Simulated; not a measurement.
# Structures of RbCo3: which is lowest?

Plane-wave DFT with scalar-relativistic PAW potentials, cutoff 420 eV, Γ-centred meshes chosen by cell and gap, Gaussian smearing with energies taken to zero width. Every cell was relaxed (cell and atoms) in a run of its own, within the symmetry of its start. Functional: PBE.

Relaxed structures (starts from databases or built by putting these elements on another compound's sites):
A. Pm-3n, 8 atoms in the computed cell, a = 5.197 Å; sites (symmetry × multiplicity) Rb m-3. × 2, Co -4m.2 × 6; start: built
B. P6_3/mmc, 8 atoms in the computed cell, a = 4.900 Å, c = 7.848 Å; sites (symmetry × multiplicity) Rb -6m2 × 2, Co -6m2 × 2 + 3m. × 4; start: built

Task: Rank them by energy. Could pressure change the order?

Result:
| structure | group | E − E(lowest) (meV/atom) | V (Å³/atom) | gap on mesh (eV) |
| --- | --- | --- | --- | --- |
| A | Pm-3n | 0.0 | 17.54 | 0.00 |
| B | P6_3/mmc | 237 | 20.40 | 0.00 |

A is lowest, 237 meV/atom under B. The lowest is also the densest of these, so pressure wouldn't bring one of the others in at first order. Other structures may lie lower than all of these, and vibrations aren't counted.

Magnetic cells started from one order each; another order can shift an energy by tens of meV per atom.

Cost: of two timed runs behind this (PBE cell relaxation; inputs of 8 atoms), the shorter took 4.7 min of wall time and the longer 6.2 min, on one thread of Arm Neoverse V1 or Intel Xeon 6975P-C (Granite Rapids). Launch command: `dft run input.yaml --threads 1 --pin off --max-ram 2560MiB --backend cpu --events-out ev --progress --plain --runs-dir out`. The hosts were shared with other jobs. The program was a development build.
